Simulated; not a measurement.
# LuSb (CsCl type): other levels of theory at one geometry

Task: rerun one cell of LuSb (CsCl type) with changes to the functional and spin–orbit coupling, and weigh what each level gives against its time. The cell was built by placing the elements on the sites of a structure type; the runs don't test whether it is the stable form.

Program: an electronic-structure code. Level of theory: DFT at several levels, plane waves, PAW. These are calculated values, not measurements.

1 further run of the same task is left out (it didn't finish). Runs told in other sessions of the task aren't counted.

## (1) The system as given

It takes space group Pm-3m (No. 221, cubic). Conventional cell: a = 3.740 Å, b = 3.740 Å, c = 3.740 Å, α = 90.00°, β = 90.00°, γ = 90.00°. Lu (site symmetry m-3m) is surrounded by 8 Sb at 3.24 Å. Sb (site symmetry m-3m) has 8 Lu at 3.24 Å in its first shell of neighbours.

As a file:

```xyz
2
Lattice="3.7405 0.0000 0.0000 0.0000 3.7405 0.0000 0.0000 0.0000 3.7405" Properties=species:S:1:pos:R:3 pbc="T T T"
Lu    0.0000    0.0000    0.0000
Sb    1.8702    1.8702    1.8702
```

This cell comes from an earlier session at PBE: 26.167 Å³/atom at -0.09 GPa, on a 10×10×10 mesh, metallic.

Levels to run: PBE+SOC; r²SCAN; PBEsol; LDA. Hardware: 2 threads of Arm Neoverse V1, shared host.

## (2) PBE+SOC

Contents of input.yaml:

```yaml
crystal:
  lattice:
    - [3.7404994542, 0.0, 0.0]
    - [0.0, 3.7404994542, 0.0]
    - [0.0, 0.0, 3.7404994542]
  atoms:
    - { symbol: Lu, position: [0.0, 0.0, 0.0] }
    - { symbol: Sb, position: [0.5, 0.5, 0.5] }
basis:
  ecutwfc: 420
  ecutrho_ratio: 4
kpoints:
  mp_grid: { grid: [10, 10, 10] }
hamiltonian:
  xc: pbe
scf:
  occupations: { method: gaussian, width: 0.05 }
output:
  forces: true
  stress: true
  eigenvalues: true
  populations: true
  hubbard: { sites: [{ species: Lu, l: f }] }
  dos: { projected: true, de: 0.02 }
  write_density: true
  write_potential: true
  elf: true
  volumetric_format: npy
magnetization:
  noncollinear: true
  spin_orbit: true
```

Run with:

```
dft run input.yaml --threads 2 --pin off --max-ram 2662MiB --backend cpu --events-out ev --progress --plain --runs-dir out
```

Further steps of the session: r²SCAN; PBEsol; LDA.

**Question.** What will these runs give? Wanted: for each run, pressure.

The runs gave:

| level | mesh | gap on the mesh (eV) | pressure (GPa) | time |
| --- | --- | --- | --- | --- |
| PBE | 10×10×10 | metal | -0.1 | 15 s* |
| LDA | 10×10×10 | metal | -5.5 | 3.8 s |
| PBEsol | 10×10×10 | metal | -3.3 | 3.9 s |
| PBE+SOC | 10×10×10 | metal | -0.4 | 27 s* |
| r²SCAN | 10×10×10 | metal | -0.9 | 7.6 s |

Times are on 2 threads of Arm Neoverse V1, shared host. * Includes bands or densities of states.

The pressure runs from -5.5 GPa (LDA) to -0.1 GPa (PBE); a negative pressure means that level wants a smaller cell, a positive one a larger cell. Every level gives a metal. Total energies of different levels have different zeros and can't be compared.
